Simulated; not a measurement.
Input

```yaml
crystal:
  lattice:
    - [14.0, 0.0, 0.0]
    - [0.0, 14.4, 0.0]
    - [0.0, 0.0, 14.8]
  atoms:
    - { symbol: Al, position: [0.5, 0.5, 0.5], spin: 1.0 }
  symmetry: { detect: false, time_reversal: true }
hamiltonian:
  xc: pbesol
  pseudopotentials:
    kind: paw
    paw:
      Al: "pseudopotentials/Al.paw"
basis:
  ecutwfc: 420
  fft_grid_basis: typed
kpoints:
  mp_grid: { grid: [1, 1, 1], shift: [0, 0, 0] }
magnetization:
  spin_polarized: true
scf:
  occupations: { method: fermi_dirac, width: 0.01 }
```

Output

```
Warning: the record states the generating functional pbe (its physics header spells it `PBE`), which answers neither for hamiltonian.xc's functional nor for the pbesol family's — results may be inconsistent (PPs are generated against a specific XC)
Engine: dft, aarch64-unknown-linux-gnu
Pseudopotentials: kind: paw
Pseudopotential: Al, paw, valence charge 3, recommended cutoff 420 eV (normal) 
Functional definition: PBEsol
  exchange = pbesol_x
  correlation = pbesol_c
Crystal: 1 atoms, lattice volume = 2983.680 Å³
Basis set: ecut = 420 eV, 58327 PW (Γ)
Bands: 6, of which v1, the nominal top of the filled ones, is band 2 counted from 1 (1 counted from 0)
Symmetry: 1 space group operations
k-points: 1
Non-local potential: Al, projectors of the file, l = 0: 2, l = 1: 2, l = 2: 1
PAW form: soft (Blöchl's): semilocal exchange-correlation on the pseudo side does not see the compensation charge
PAW frozen core: Al, regenerated for the run's functional, and the local potential with it (the file was generated under x = pbe(κ = 0.804, μ = 0.2195149727645171), c = pbe(β = 0.06672455060314922))
PAW one-centre angular grid: Al, 110 points (default); XC on 64 Gauss nodes
Initial density: superposition of atomic densities (neutral atoms: chi_scale 0, normalization atom)
Starting moments: Σ|m| = 1 μB on 1 of 1 site
Initial wavefunctions: pseudopotential atomic-orbital guess
Functional: x = pbesol(κ = 0.804, μ = 0.12345679012345678), c = pbesol(β = 0.046)
iter 1 solved again at ethr=2.50e-5 eV; its pass at ethr=3.10e-3 eV (dr2=7.49e-4 eV) is discarded
SCF iter   1: F=—  HF=-520.642762 eV  |F-HF|=—  |Δ(HF+E_count)|=         —  Δρ=5.12e-4 (↑4.73e-4 ↓5.12e-4)  dr2=8.25e-4  dr2_m=6.60e-3  M=1.000 μB ∫|m|=1.000 μB  β_m=0.30  ethr=2.50e-5  ⟨swp⟩=4.0  Hψ=164  notcnv=0
spin=Collinear: Resta preconditioning applied to the charge; magnetization (m = ρ↑ − ρ↓) channel mixes plain (no charge-response kernel on spin).
SCF iter   2: F=—  HF=-520.654103 eV  |F-HF|=—  |Δ(HF+E_count)|=   1.13e-2  Δρ=3.73e-4 (↑3.60e-4 ↓3.73e-4)  dr2=2.41e-4  dr2_m=3.66e-3  M=1.000 μB ∫|m|=1.000 μB  β_m=0.30  ethr=2.50e-5  ⟨swp⟩=5.5  Hψ=36  notcnv=0
spin-set hold released at iteration 2 (site moments show no strong build): the magnetisation degrees of freedom join the quasi-Newton model from the next iteration; the mixer history was kept
SCF iter   3: F=—  HF=-520.660491 eV  |F-HF|=—  |Δ(HF+E_count)|=   6.39e-3  Δρ=2.80e-4 (↑2.80e-4 ↓2.68e-4)  dr2=1.34e-5  dr2_m=2.05e-3  M=1.000 μB ∫|m|=1.000 μB  β_m=0.05  ethr=8.03e-6  ⟨swp⟩=7.0  Hψ=51  notcnv=0  defer=1
SCF iter   4: F=—  HF=-520.662804 eV  |F-HF|=—  |Δ(HF+E_count)|=   2.31e-3  Δρ=2.40e-4 (↑2.40e-4 ↓2.22e-4)  dr2=3.57e-5  dr2_m=1.46e-3  M=1.000 μB ∫|m|=1.000 μB  β_m=0.51  ethr=4.45e-7  ⟨swp⟩=3.5  Hψ=41  notcnv=0  defer=1
SCF iter   5: F=—  HF=-520.668339 eV  |F-HF|=—  |Δ(HF+E_count)|=   5.54e-3  Δρ=1.96e-4 (↑1.96e-4 ↓5.71e-5)  dr2=2.17e-3  dr2_m=3.44e-4  M=1.000 μB ∫|m|=1.000 μB  β_m=0.72  ethr=4.45e-7  ⟨swp⟩=6.5  Hψ=43  notcnv=0  defer=1
SCF iter   6: F=—  HF=-520.669402 eV  |F-HF|=—  |Δ(HF+E_count)|=   1.06e-3  Δρ=4.18e-4 (↑4.18e-4 ↓1.84e-5)  dr2=1.10e-2  dr2_m=1.27e-3  M=1.000 μB ∫|m|=1.000 μB  β_m=0.55  ethr=4.45e-7  ⟨swp⟩=3.5  Hψ=42  notcnv=0  defer=1  recentre
...
SCF iter  28: F=—  HF=-520.738166 eV  |F-HF|=—  |Δ(HF+E_count)|=   2.44e-6  Δρ=9.54e-7 (↑5.36e-7 ↓9.54e-7)  dr2=5.67e-8  dr2_m=8.54e-9  M=1.000 μB ∫|m|=1.037 μB  ethr=8.43e-10  ⟨swp⟩=15.5  Hψ=143  notcnv=0
SCF iter  29: F=—  HF=-520.738169 eV  |F-HF|=—  |Δ(HF+E_count)|=   2.50e-6  Δρ=1.09e-6 (↑8.56e-7 ↓1.09e-6)  dr2=1.49e-7  dr2_m=6.87e-9  M=1.000 μB ∫|m|=1.037 μB  ethr=8.43e-10  ⟨swp⟩=14.5  Hψ=110  notcnv=0
SCF iter  30: F=—  HF=-520.738169 eV  |F-HF|=—  |Δ(HF+E_count)|=   5.62e-7  Δρ=7.13e-7 (↑5.69e-7 ↓7.13e-7)  dr2=5.12e-8  dr2_m=5.15e-9  M=1.000 μB ∫|m|=1.037 μB  ethr=8.43e-10  ⟨swp⟩=3.5  Hψ=56  notcnv=0
SCF iter  31: F=—  HF=-520.738174 eV  |F-HF|=—  |Δ(HF+E_count)|=   4.39e-6  Δρ=1.35e-6 (↑1.35e-6 ↓1.25e-6)  dr2=3.25e-7  dr2_m=1.69e-8  M=1.000 μB ∫|m|=1.037 μB  ethr=8.43e-10  ⟨swp⟩=13.5  Hψ=105  notcnv=0
SCF iter  32: F=—  HF=-520.738181 eV  |F-HF|=—  |Δ(HF+E_count)|=   7.08e-6  Δρ=2.26e-6 (↑1.60e-6 ↓2.26e-6)  dr2=4.01e-7  dr2_m=5.19e-8  M=1.000 μB ∫|m|=1.037 μB  ethr=8.43e-10  ⟨swp⟩=13.5  Hψ=108  notcnv=0
SCF iter  33: F=—  HF=-520.738181 eV  |F-HF|=—  |Δ(HF+E_count)|=   2.77e-7  Δρ=7.61e-7 (↑7.61e-7 ↓2.49e-7)  dr2=4.79e-8  dr2_m=3.57e-9  M=1.000 μB ∫|m|=1.037 μB  ethr=8.43e-10  ⟨swp⟩=7.0  Hψ=75  notcnv=0
SCF iter  34: F=—  HF=-520.738181 eV  |F-HF|=—  |Δ(HF+E_count)|=   4.56e-9  Δρ=2.15e-7 (↑2.15e-7 ↓1.27e-7)  dr2=5.05e-9  dr2_m=4.84e-10  M=1.000 μB ∫|m|=1.037 μB  ethr=8.43e-10  ⟨swp⟩=1.0  Hψ=32  notcnv=0
SCF iter  35: F=-520.738181 eV  HF=-520.738181 eV  |F-HF|=6.14e-10  |Δ(HF+E_count)|=   1.71e-8  Δρ=1.23e-7 (↑7.71e-8 ↓1.23e-7)  dr2=1.03e-9  dr2_m=1.71e-10  M=1.000 μB ∫|m|=1.037 μB  ethr=1.68e-10  ⟨swp⟩=1.0  Hψ=33  notcnv=0
SCF iter  36: F=-520.738181 eV  HF=-520.738181 eV  |F-HF|=6.28e-10  |Δ(HF+E_count)|=  9.55e-12  Δρ=1.23e-7 (↑7.99e-8 ↓1.23e-7)  dr2=1.04e-9  dr2_m=1.78e-10  M=1.000 μB ∫|m|=1.037 μB  ethr=3.44e-11  ⟨swp⟩=1.0  Hψ=35  notcnv=0
SCF 2 converged in 36 iterations: F = -520.738181 eV  dr2 = 1.04e-9
iteration 36: the least curvature of the free energy that was read at this close is 0.006 (0.379 in the run's own bands): near zero (its residual is 0.001), and the free energy falls along no way that was tried (none was if the reading's last walks met no value under 0.05)
WARN: The SCF behind a search for a lower state had not converged behind 30 iterations. Another took its place, and the run ends on its state or on one found behind it. That no lower state lies beside that one is not known: compare its free energy with those of runs from other starting moments or densities.
The result is that of the SCF that stage 1 started: 0.070 eV lower in free energy than the state whose close was followed first; 42 iterations were spent on what was left
SCF converged after 36 iterations
Stability not told: the SCF's own minimisation came to no verdict on its close; the lowest value that the minimisation read is 1.6e-2 (residual 1.2e-4): no lower mode is shown, and none is ruled out
Magnetization: 1.0000 μB (2.0000 up, 1.0000 down)
Absolute magnetization: 1.0448 μB (∫|ρ↑−ρ↓|, with the PAW one-centre terms)
Spin contamination: 0.0042 ħ² per cell (⟨S²⟩ above its minimum at these occupations)
Per-site moments (μB) at R_I (Å): [(0.9997168361089354, 5.775)]
Free energy (F): -520.738181 eV
Harris-Foulkes:  -520.738181 eV  (|F-HF|=6.28e-10)
Internal energy: -520.738180 eV  (E = F + TS)
E sigma→0 (E₀):  -520.738181 eV
Entropy (-TS):   -0.000001 eV (-0.001 meV/atom)
Fermi energy:    -2.814523 eV
--- Per-component energies (eV) ---
  E_band       = -17.952261
  E_kinetic    = 16.260554
  E_local      = -74.538457  (includes V_loc(G=0)·N_el)
  E_nonlocal   = 11.986791
  E_hartree    = 27.103244
  E_xc         = -34.430507
  E_vxc        = -22.479028  (∫ρ·V_xc dr)
  E_paw        = -454.378149  (= ΣΔE_a)
  E_vpaw       = -3.388468  (= ΣTr[D̂ρ^β])
  E_aug_tail   = -0.000002  (compensation charges beyond the density's cutoff)
  E_ewald      = -12.760792
  E_core_change = 0.019139  (= ΣΔE_core)
  E_smearing   = -0.000001  (= −TS)
  E_closure    = 0.000000  (closes the sum)
  Σ components = -520.738181   (vs F -520.738181, Δ=0.00e0)
--- Band table (eV) ---
  k-point 0 ↑: bands = ["-7.8079", "-2.9436", "-2.6785", "-2.6784", "-0.3514", "0.4179"]
  k-point 0 ↓: bands = ["-7.2007", "-2.3770", "-2.3769", "-1.6248", "-0.0688", "0.6365"]
```

Command:

```sh
dft run input.yaml --threads 4 --pin off --max-ram 8192MiB --backend cpu --events-out ev --progress --plain --runs-dir out
```

On 4 threads of Arm Neoverse V1 (shared host) this took about 99 s of wall time and 360 s of CPU time, with 1.5 GiB at the peak.
